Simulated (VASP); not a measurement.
# SrTiO3 (Pm-3m) in VASP: further runs

The runs below take SrTiO3 through relaxation of cell and atoms, electrostatic potential, with LDA.

All numbers are computed with VASP 6.6.1; they aren't measurements. Logs are shortened: lines on timing, memory, paths and dates and some standing lists are left out, and cuts for length are marked.

### Step 1. The crystal as given

The structure is cubic, space group Pm-3m (No. 221). Conventional cell: a = 3.900 Å, b = 3.900 Å, c = 3.900 Å, α = 90.00°, β = 90.00°, γ = 90.00°. Sr (site symmetry m-3m) is surrounded by 12 O at 2.76 Å. Around Ti (site symmetry m-3m) lie 6 O at 1.95 Å. O (site symmetry 4/mmm) is surrounded by 2 Ti at 1.95 Å.

The cell was built by a generator and needn't be a form met in nature.

### Step 2. Relaxation of cell and atoms, LDA

INCAR reads:

```
  PREC = Accurate
  ENCUT = 600
  EDIFF = 1E-6
  ISMEAR = 0
  SIGMA = 0.02
  LREAL = False
  LASPH = True
  NELM = 120
  ALGO = Normal
  ISIF = 3
  LWAVE = False
  LCHARG = False
  GGA = CA
  IBRION = 2
  NSW = 60
  EDIFFG = -0.005
  KPAR = 2
```

KPOINTS reads:

```
Automatic mesh
0
Gamma
  8 8 8
```

POSCAR reads:

```
SrTiO3
1.0
    3.9000000000      0.0000000000      0.0000000000
    0.0000000000      3.9000000000      0.0000000000
    0.0000000000      0.0000000000      3.9000000000
Sr Ti O
1 1 3
Direct
    0.0000000000      0.0000000000      0.0000000000
    0.5000000000      0.5000000000      0.5000000000
    0.5000000000      0.5000000000      0.0000000000
    0.0000000000      0.5000000000      0.5000000000
    0.5000000000      0.0000000000      0.5000000000
```

Potentials or basis: VASP PAW LDA potentials, release 64 (Sr_sv, Ti_sv, O).

Run with:

```
$ cat potpaw_LDA.64/Sr_sv/POTCAR potpaw_LDA.64/Ti_sv/POTCAR potpaw_LDA.64/O/POTCAR > POTCAR
$ mpirun -np 2 vasp_std > vasp.out
```

OUTCAR:

```text
PREC = Accurate
   ENCUT = 600
   EDIFF = 1E-6
   ISMEAR = 0
   LREAL = False
   LASPH = True
   NELM = 120
   ISIF = 3
   GGA = CA
   IBRION = 2
   NSW = 60
   EDIFFG = -0.005

 ion  position               nearest neighbor table
   1  0.000  0.000  0.000-   3 2.76   4 2.76   5 2.76   4 2.76   5 2.76   3 2.76   4 2.76   4 2.76
                             3 2.76   5 2.76   5 2.76   3 2.76   2 3.38   2 3.38   2 3.38   2 3.38
   2  0.500  0.500  0.500-   3 1.95   4 1.95   5 1.95   3 1.95   5 1.95   4 1.95   1 3.38   1 3.38
                             1 3.38   1 3.38   1 3.38   1 3.38   1 3.38   1 3.38
   3  0.500  0.500  0.000-   2 1.95   2 1.95   1 2.76   1 2.76   1 2.76   1 2.76
   4  0.000  0.500  0.500-   2 1.95   2 1.95   1 2.76   1 2.76   1 2.76   1 2.76
   5  0.500  0.000  0.500-   2 1.95   2 1.95   1 2.76   1 2.76   1 2.76   1 2.76

  LATTYP: Found a simple cubic cell.
 ALAT       =     3.9000000000

  Lattice vectors:

 A1 = (   3.9000000000,   0.0000000000,   0.0000000000)
 A2 = (   0.0000000000,   3.9000000000,   0.0000000000)
 A3 = (   0.0000000000,   0.0000000000,   3.9000000000)

Analysis of symmetry for initial positions (statically):
=====================================================================
 Subroutine PRICEL returns:
 Original cell was already a primitive cell.

 Routine SETGRP: Setting up the symmetry group for a
 simple cubic supercell.

 Subroutine GETGRP returns: Found 48 space group operations
 (whereof 48 operations were pure point group operations)
 out of a pool of 48 trial point group operations.

The static configuration has the point symmetry O_h .

Analysis of symmetry for dynamics (positions and initial velocities):
=====================================================================
 Subroutine PRICEL returns:
 Original cell was already a primitive cell.

 Routine SETGRP: Setting up the symmetry group for a
 simple cubic supercell.

 Subroutine GETGRP returns: Found 48 space group operations
 (whereof 48 operations were pure point group operations)
 out of a pool of 48 trial point group operations.

The dynamic configuration has the point symmetry O_h .

 Subroutine INISYM returns: Found 48 space group operations
 (whereof 48 operations are pure point group operations),
 and found     1 'primitive' translations

----------------------------------------------------------------------------------------

                                     Primitive cell

  volume of cell :      59.3190

  direct lattice vectors                    reciprocal lattice vectors
     3.900000000  0.000000000  0.000000000     0.256410256  0.000000000  0.000000000
     0.000000000  3.900000000  0.000000000     0.000000000  0.256410256  0.000000000
     0.000000000  0.000000000  3.900000000     0.000000000  0.000000000  0.256410256

  length of vectors
     3.900000000  3.900000000  3.900000000     0.256410256  0.256410256  0.256410256

  position of ions in fractional coordinates (direct lattice)
     0.000000000  0.000000000  0.000000000
     0.500000000  0.500000000  0.500000000
     0.500000000  0.500000000  0.000000000
     0.000000000  0.500000000  0.500000000
     0.500000000  0.000000000  0.500000000

  ion indices of the primitive-cell ions
   primitive index   ion index
                 1           1
                 2           2
                 3           3
                 4           4
                 5           5

----------------------------------------------------------------------------------------

 KPOINTS: Automatic mesh

Automatic generation of k-mesh.
 Grid dimensions read from file:
 generate k-points for:    8    8    8

 Generating k-lattice:

  Cartesian coordinates                     Fractional coordinates (reciprocal lattice)
     0.032051282  0.000000000  0.000000000     0.125000000  0.000000000  0.000000000
     0.000000000  0.032051282  0.000000000     0.000000000  0.125000000  0.000000000
     0.000000000  0.000000000  0.032051282     0.000000000  0.000000000  0.125000000

  Length of vectors
     0.032051282  0.032051282  0.032051282

  Shift w.r.t. Gamma in fractional coordinates (k-lattice)
     0.000000000  0.000000000  0.000000000

 Subroutine IBZKPT returns following result:
 ===========================================

 Found     35 irreducible k-points:

 Following reciprocal coordinates:
            Coordinates               Weight
  0.000000  0.000000  0.000000      1.000000
  0.125000  0.000000  0.000000      6.000000
  0.250000  0.000000  0.000000      6.000000
  0.375000  0.000000  0.000000      6.000000
  0.500000  0.000000  0.000000      3.000000
  0.125000  0.125000  0.000000     12.000000
[... 16 lines left out ...]
  0.375000  0.375000  0.125000     24.000000
  0.500000  0.375000  0.125000     24.000000
 [... further k-points ...]
   k-points           NKPTS =     35   k-points in BZ     NKDIM =     35   number of bands    NBANDS=     24
   number of dos      NEDOS =    301   number of ions     NIONS =      5
   total plane-waves  NPLWV =  32768
   dimension x,y,z NGX =    32 NGY =   32 NGZ =   32
   dimension x,y,z NGXF=    64 NGYF=   64 NGZF=   64
   ions per type =               1   1   3
   NGX,Y,Z   is equivalent  to a cutoff of  13.64, 13.64, 13.64 a.u.
   NGXF,Y,Z  is equivalent  to a cutoff of  27.28, 27.28, 27.28 a.u.
 SYSTEM =  unknown system
   PREC   = accura    normal or accurate (medium, high low for compatibility)
   ISTART =      0    job   : 0-new  1-cont  2-samecut
   ICHARG =      2    charge: 1-file 2-atom 10-const
   ISPIN  =      1    spin polarized calculation?
   LNONCOLLINEAR =      F non collinear calculations
   LSORBIT =      F    spin-orbit coupling
   LASPH  =      T    aspherical Exc in radial PAW
   ENCUT  =  600.0 eV  44.10 Ry    6.64 a.u.   7.79  7.79  7.79*2*pi/ulx,y,z
   NELM   =    120;   NELMIN=  2; NELMDL= -5     # of ELM steps
   EDIFF  = 0.1E-05   stopping-criterion for ELM
   LREAL  =      F    real-space projection
   EDIFFG = -.5E-02   stopping-criterion for IOM
   NSW    =     60    number of steps for IOM
   IBRION =      2    ionic relax: 0-MD 1-quasi-New 2-CG
   NFREE  =      1    steps in history (QN), initial steepest desc. (CG)
   ISIF   =      3    stress and relaxation
   ISYM   =      2    0-nonsym 1-usesym 2-fastsym
   POTIM  = 0.5000    time-step for ionic-motion
   TEBEG  =    0.0;   TEEND  =   0.0 temperature during run
   PSTRESS=    0.0 pullay stress
   NELECT =      40.0000    total number of electrons
   NUPDOWN=      -1.0000    fix difference up-down
   EMIN   =  10.00;   EMAX   =-10.00  energy-range for DOS
   EFERMI =   0.00;   METHOD = LEGACY
   ISMEAR =     0;   SIGMA  =   0.02  broadening in eV -4-tet -1-fermi 0-gaus
   EFERMI_NEDOS =   21; number of points for ismear=-14 and -15
   IALGO  =     38    algorithm
   IMIX   =      4    mixing-type and parameters
     AMIX     =   0.40;   BMIX     =  1.00
     AMIX_MAG =   1.60;   BMIX_MAG =  1.00
  volume/ion in A,a.u.               =      11.86        80.06
  Fermi-wavevector in a.u.,A,eV,Ry     =   1.435589  2.712870 28.040474  2.060917
  Thomas-Fermi vector in A             =   2.554871
   LORBIT       =      0    0 simple, 1 ext, 2 COOP (PROOUT), +10 PAW based schemes
   GGA     = CA    functional components
   LHFCALC =     F    Hartree Fock is set to
   AEXX    =    0.0000 exact exchange contribution
   IVDW    =     0    specifies the selected vdW correction
   LEPSILON=     F    determine dielectric tensor
   LRPA    =     F    only Hartree local field effects (RPA)
 conjugate gradient relaxation of ions
 non-spin polarized calculation
 Gauss-broadening in eV      SIGMA  =   0.02
  energy-cutoff  :      600.00
  volume of cell :       59.32
 maximum number of plane-waves:      2000
 NGX is ok and might be reduce to    32
   NGX = 15   NGY = 15   NGZ = 15

--------------------------------------- Ionic step        1  -------------------------------------------

 number of electron      39.9999980 magnetization

 Free energy of the ion-electron system (eV)
  ---------------------------------------------------
  ext. energy  EPLUGINS =         0.00000000
  ---------------------------------------------------
  free energy    TOTEN  =       -44.15502180 eV

  energy without entropy =      -44.15502180  energy(sigma->0) =      -44.15502180

------------------------ aborting loop because EDIFF is reached ----------------------------------------

  FORCE on cell =-STRESS in cart. coord.  units (eV):
  Direction    XX          YY          ZZ          XY          YZ          ZX
  --------------------------------------------------------------------------------------
  -------------------------------------------------------------------------------------
  Total       -2.2021436     -2.2021436     -2.2021436      0.0000000      0.0000000     -0.0000000
  in kB      -59.4788281    -59.4788281    -59.4788281      0.0000000      0.0000000     -0.0000000
  external PRESSURE =     -59.4788281 kB  Pullay stress =       0.0000000 kB
[... 63 lines left out ...]
  energy  without entropy=      -44.1484177297  energy(sigma->0) =      -44.14841773

--------------------------------------- Ionic step        3  -------------------------------------------

 number of electron      39.9999996 magnetization

 Free energy of the ion-electron system (eV)
  ---------------------------------------------------
  ext. energy  EPLUGINS =         0.00000000
  ---------------------------------------------------
  free energy    TOTEN  =       -44.18918813 eV

  energy without entropy =      -44.18918813  energy(sigma->0) =      -44.18918813

 E-fermi :   4.3071     XC(G=0): -11.9768

 val. band max:        4.1684130585   @ k =   0.5000   0.5000   0.5000
 cond. band min:       5.9780437729   @ k =   0.0000   0.0000   0.0000
 fundamental gap:      1.8096307144
 Fermi energy:         4.3070959730

 k-point     1 :       0.0000    0.0000    0.0000
  band No.  band energies     occupation
      1     -51.4172      2.00000
      2     -28.2229      2.00000
      3     -28.0947      2.00000
      4     -28.0947      2.00000
      5     -28.0947      2.00000
      6     -13.0892      2.00000
[... 637 lines left out ...]
     23       8.4579      0.00000
     24      10.2807      0.00000

 [... further k-points ...]

------------------------ aborting loop because EDIFF is reached ----------------------------------------

  FORCE on cell =-STRESS in cart. coord.  units (eV):
  Direction    XX          YY          ZZ          XY          YZ          ZX
  --------------------------------------------------------------------------------------
  -------------------------------------------------------------------------------------
  Total       -0.0216632     -0.0216632     -0.0216632     -0.0000000     -0.0000000      0.0000000
  in kB       -0.6034379     -0.6034379     -0.6034379     -0.0000000     -0.0000000      0.0000000
  external PRESSURE =      -0.6034379 kB  Pullay stress =       0.0000000 kB
[... 20 lines left out ...]
  FREE ENERGIE OF THE ION-ELECTRON SYSTEM (eV)
  ---------------------------------------------------
  free  energy   TOTEN  =       -44.1891881261 eV

  energy  without entropy=      -44.1891881261  energy(sigma->0) =      -44.18918813

 reached required accuracy - stopping structural energy minimisation
```

Wall time 35 s (2 MPI ranks of Intel Xeon 6975P-C (Granite Rapids), shared host); peak memory 0.21 GiB.

Results:

```
Free energy                            : -44.1892 eV
Relaxed volume                         : 11.50 Å³/atom
Relaxed cell                           : a = 3.860 Å, b = 3.860 Å, c = 3.860 Å, α = 90.00°, β = 90.00°, γ = 90.00°
Space group after relaxing (to 0.05 Å) : Pm-3m (No. 221)
Energy gained by relaxing              : 6.8 meV/atom
Ionic steps                            : 3
Pressure after relaxing                : -0.1 GPa
Band gap on the k mesh                 : 1.81 eV, indirect (least direct gap 2.15 eV)
```

Step by step:
| step | energy change (eV) | largest force (eV/Å) | pressure (GPa) | volume (Å³) |
| --- | --- | --- | --- | --- |
| 1 | 0.0000 | 0.0000 | -5.95 | 59.32 |
| 2 | 0.0066 | 0.0000 | 7.13 | 55.62 |
| 3 | -0.0342 | 0.0000 | -0.06 | 57.52 |

Final structure:
```
Sr Ti O
1.0
     3.86011    0.00000    0.00000
     0.00000    3.86011    0.00000
     0.00000    0.00000    3.86011
Sr Ti O
1 1 3
Direct
  0.00000 0.00000 0.00000
  0.50000 0.50000 0.50000
  0.50000 0.50000 0.00000
  0.00000 0.50000 0.50000
  0.50000 0.00000 0.50000
```

### Step 3. Electrostatic potential, LDA

This run uses another cell than the first one, of 11.50 Å³/atom, 0.970 times its volume.

INCAR reads:

```
ALGO     = Normal         # electronic algorithm
EDIFF    = 1E-6           # SCF threshold, eV
ENCUT    = 520            # plane-wave cutoff, eV
GGA      = CA             # functional
ISIF     = 2              # what is computed and relaxed
ISMEAR   = 0              # smearing method
KPAR     = 2            
LASPH    = True           # aspherical terms in the spheres
LCHARG   = True           # write CHGCAR
LREAL    = False          # projectors in reciprocal space
LVHAR    = True         
LWAVE    = False          # write WAVECAR
NELM     = 100            # most SCF steps
PREC     = Accurate       # precision mode
SIGMA    = 0.02           # smearing width, eV
```

KPOINTS reads:

```
k-points
0
Gamma
  8 8 8
```

POSCAR reads:

```
SrTiO3                                  
1.0
    3.8601130293      0.0000000000     -0.0000000000
    0.0000000000      3.8601130293     -0.0000000000
    0.0000000000      0.0000000000      3.8601130293
  Sr              Ti              O             
     1     1     3
Direct
     0.0000000000000000    0.0000000000000000    0.0000000000000000
     0.5000000000000000    0.5000000000000000    0.5000000000000000
     0.5000000000000000    0.5000000000000000    0.0000000000000000
     0.0000000000000000    0.5000000000000000    0.5000000000000000
     0.5000000000000000    0.0000000000000000    0.5000000000000000
```

Potentials or basis: VASP PAW LDA potentials, release 64 (Sr_sv, Ti_sv, O).

Run with:

```
$ cat potpaw_LDA.64/Sr_sv/POTCAR potpaw_LDA.64/Ti_sv/POTCAR potpaw_LDA.64/O/POTCAR > POTCAR
$ mpirun -np 2 vasp_std > vasp.out
```

OUTCAR:

```text
EDIFF = 1E-6
   ENCUT = 520
   GGA = CA
   ISIF = 2
   ISMEAR = 0
   LASPH = True
   LREAL = False
   NELM = 100
   PREC = Accurate

 ion  position               nearest neighbor table
   1  0.000  0.000  0.000-   3 2.73   4 2.73   5 2.73   4 2.73   5 2.73   3 2.73   4 2.73   4 2.73
                             3 2.73   5 2.73   5 2.73   3 2.73   2 3.34   2 3.34   2 3.34   2 3.34
   2  0.500  0.500  0.500-   3 1.93   4 1.93   5 1.93   3 1.93   5 1.93   4 1.93   1 3.34   1 3.34
                             1 3.34   1 3.34   1 3.34   1 3.34   1 3.34   1 3.34
   3  0.500  0.500  0.000-   2 1.93   2 1.93   1 2.73   1 2.73   1 2.73   1 2.73
   4  0.000  0.500  0.500-   2 1.93   2 1.93   1 2.73   1 2.73   1 2.73   1 2.73
   5  0.500  0.000  0.500-   2 1.93   2 1.93   1 2.73   1 2.73   1 2.73   1 2.73

  LATTYP: Found a simple cubic cell.
 ALAT       =     3.8601130293

  Lattice vectors:

 A1 = (   3.8601130293,   0.0000000000,   0.0000000000)
 A2 = (   0.0000000000,   3.8601130293,   0.0000000000)
 A3 = (   0.0000000000,   0.0000000000,   3.8601130293)

Analysis of symmetry for initial positions (statically):
[... 185 lines left out ...]
 fundamental gap:      1.8088504852
 Fermi energy:         4.3079875055

 k-point     1 :       0.0000    0.0000    0.0000
  band No.  band energies     occupation
      1     -51.4147      2.00000
      2     -28.2227      2.00000
      3     -28.0919      2.00000
      4     -28.0919      2.00000
      5     -28.0919      2.00000
      6     -13.0872      2.00000
[... 637 lines left out ...]
     23       8.4601      0.00000
     24      10.2833      0.00000

 [... further k-points ...]

------------------------ aborting loop because EDIFF is reached ----------------------------------------

  FORCE on cell =-STRESS in cart. coord.  units (eV):
  Direction    XX          YY          ZZ          XY          YZ          ZX
  --------------------------------------------------------------------------------------
  -------------------------------------------------------------------------------------
  Total        0.0512316      0.0512316      0.0512316      0.0000000      0.0000000     -0.0000000
  in kB        1.4270791      1.4270791      1.4270791      0.0000000      0.0000000     -0.0000000
  external PRESSURE =       1.4270791 kB  Pullay stress =       0.0000000 kB

 VOLUME and BASIS-vectors are now :
 -----------------------------------------------------------------------------
  energy-cutoff  :      520.00
  volume of cell :       57.52
      direct lattice vectors                 reciprocal lattice vectors
     3.860113029  0.000000000  0.000000000     0.259059772  0.000000000  0.000000000
     0.000000000  3.860113029  0.000000000     0.000000000  0.259059772  0.000000000
     0.000000000  0.000000000  3.860113029     0.000000000  0.000000000  0.259059772

 POSITION                                       TOTAL-FORCE (eV/Angst)
 -----------------------------------------------------------------------------------
      0.00000      0.00000      0.00000         0.000000      0.000000      0.000000
      1.93006      1.93006      1.93006         0.000000      0.000000      0.000000
      1.93006      1.93006      0.00000         0.000000      0.000000      0.000000
      0.00000      1.93006      1.93006         0.000000      0.000000      0.000000
      1.93006      0.00000      1.93006         0.000000      0.000000      0.000000
 -----------------------------------------------------------------------------------
    total drift:                                0.000000      0.000000     -0.000000

  FREE ENERGIE OF THE ION-ELECTRON SYSTEM (eV)
  ---------------------------------------------------
  free  energy   TOTEN  =       -44.1775948369 eV

  energy  without entropy=      -44.1775948369  energy(sigma->0) =      -44.17759484
```

stdout:

```text
POSCAR found type information on POSCAR SrTiO
 POSCAR found :  3 types and       5 ions
 scaLAPACK will be used
 LDA part: xc-table for (Slater(with rela. corr.)+CA(PZ))
 , standard interpolation
 POSCAR, INCAR and KPOINTS ok, starting setup
 FFT: planning ... GRIDC
 FFT: planning ... GRID_SOFT
 FFT: planning ... GRID
 WAVECAR not read
 entering main loop
```

Wall time 17 s (2 MPI ranks of Intel Xeon 6975P-C (Granite Rapids), shared host); peak memory 0.18 GiB.

Results:

```
Free energy            : -44.1776 eV
Pressure               : 0.1 GPa
Band gap on the k mesh : 1.81 eV, indirect (least direct gap 2.14 eV)
```
